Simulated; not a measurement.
From formation energies to a reaction energy: In5GaAs6

All numbers below come from an electronic-structure code, DFT PBE, scalar-relativistic, plane waves, PAW. Settings: cutoff 420 eV, Γ-centred meshes spaced at most about 0.3 Å⁻¹, and about 0.25 Å⁻¹ or finer for metals (2π included), Gaussian smearing. No spin polarisation.

Formation energies are uncorrected and refer to the elements' standard structures at the same level.

These are static total energies at zero pressure. For metals, differences of a few meV/atom aren't resolved. The reference form of As is held partly by dispersion forces, which this level lacks.

A trial structure of In5GaAs6 (reached from: In and Ga ordered on zinc blende sites; relaxed: space group P3m1 (No. 156), a = 4.325 Å, c = 21.213 Å) has a formation energy of -0.247 eV/atom. At its composition the lowest mixture among the elements and 9 reference phases computed alike (others may be missing) consists of these:

| phase | source | ΔE_f (eV/atom) |
| --- | --- | --- |
| GaAs (F-43m) | COD | -0.352 |
| InAs (F-43m) | COD | -0.244 |

Question: Write the balanced decomposition and find its energy per atom, per formula unit and per mole of formula units.

Answer: Balancing In, Ga and As gives In5GaAs6 → GaAs + 5 InAs. The left side holds 12 atoms, and the products take 2/12 (GaAs) and 10/12 (InAs) of them. The mixture therefore lies at 2/12 × (-0.352) + 10/12 × (-0.244) = -0.262 eV/atom. The reaction energy is -0.262 − (-0.247) = -0.015 eV/atom. Times 12 atoms that is -0.180 eV per In5GaAs6, and times 96.485 it is -17 kJ per mole of In5GaAs6. Decomposition is downhill, so the trial structure is unstable against this mixture. A margin this small is within the errors of the functional.
